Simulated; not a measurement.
Method: DFT PBE, scalar-relativistic, plane waves, PAW. Several structures of HfVSe4 were relaxed, and the powder pattern of one of them was computed from 10° to 70° in 2θ (λ = 1.5406 Å; lines under 1 % are left out).

Cu Kα1 powder pattern (kinematic, no thermal factors).
```tsv
2θ (°)	relative intensity
13.83	12
19.55	16
24.03	65
27.78	4
27.87	2
31.16	13
34.27	8
39.70	51
39.76	100
42.23	4
42.35	2
44.62	4
46.94	22
47.05	11
49.20	1
51.41	1
53.43	5
57.40	17
57.58	8
59.35	2
59.44	4
61.42	2
63.12	5
63.20	9
66.76	3
68.58	1
```

Question: Which structure gives it?
A.

```
Hf V Se
1.0
     3.52857    0.00000    0.00000
    -1.76428    3.05583    0.00000
     0.00000    0.00000   28.26997
Hf V Se
2 2 8
Direct
  0.00000 0.00000 0.75000
  0.00000 0.00000 0.25000
  0.00000 0.00000 0.00000
  0.00000 0.00000 0.50000
  0.66667 0.33333 0.81087
  0.33333 0.66667 0.94505
  0.33333 0.66667 0.05495
  0.66667 0.33333 0.18913
  0.66667 0.33333 0.31087
  0.33333 0.66667 0.44505
  0.33333 0.66667 0.55495
  0.66667 0.33333 0.68913
```

B.

```
Hf V Se
1.0
     3.57636    0.00000    0.00000
    -1.78818    3.09722    0.00000
     0.00000    0.00000   13.61884
Hf V Se
1 1 4
Direct
  0.00000 0.00000 0.00000
  0.00000 0.00000 0.50000
  0.66667 0.33333 0.39084
  0.33333 0.66667 0.60916
  0.66667 0.33333 0.87807
  0.33333 0.66667 0.12193
```

C.

```
Hf V Se
1.0
     4.53721    0.00000    0.00000
     0.00000    4.53721    0.00000
     0.00000    0.00000    6.39735
Hf V Se
1 1 4
Cartesian
  2.2686 2.2686 0.0000
  0.0000 0.0000 3.1987
  0.0000 2.2686 1.6513
  2.2686 0.0000 1.6513
  0.0000 2.2686 4.7461
  2.2686 0.0000 4.7461
```

D.

```
Hf V Se
1.0
     3.56167    0.00000    0.00000
    -1.78083    3.08450    0.00000
     0.00000    0.00000   14.25348
Hf V Se
1 1 4
Direct
  0.00000 0.00000 0.00073
  0.33333 0.66667 0.49929
  0.00000 0.00000 0.39087
  0.00000 0.00000 0.60767
  0.66667 0.33333 0.88370
  0.33333 0.66667 0.11773
```

Answer: C. Its strongest line, at 2θ = 39.76°, has d = λ/(2 sin θ) = 2.265 Å and is the (1 1 2) reflection of the conventional P4/mmm cell with a = 4.537 Å, c = 6.397 Å. The others have their strongest lines at 12.5° (A); 31.7° (B); 12.4° (D).

The cells needn't be stable.
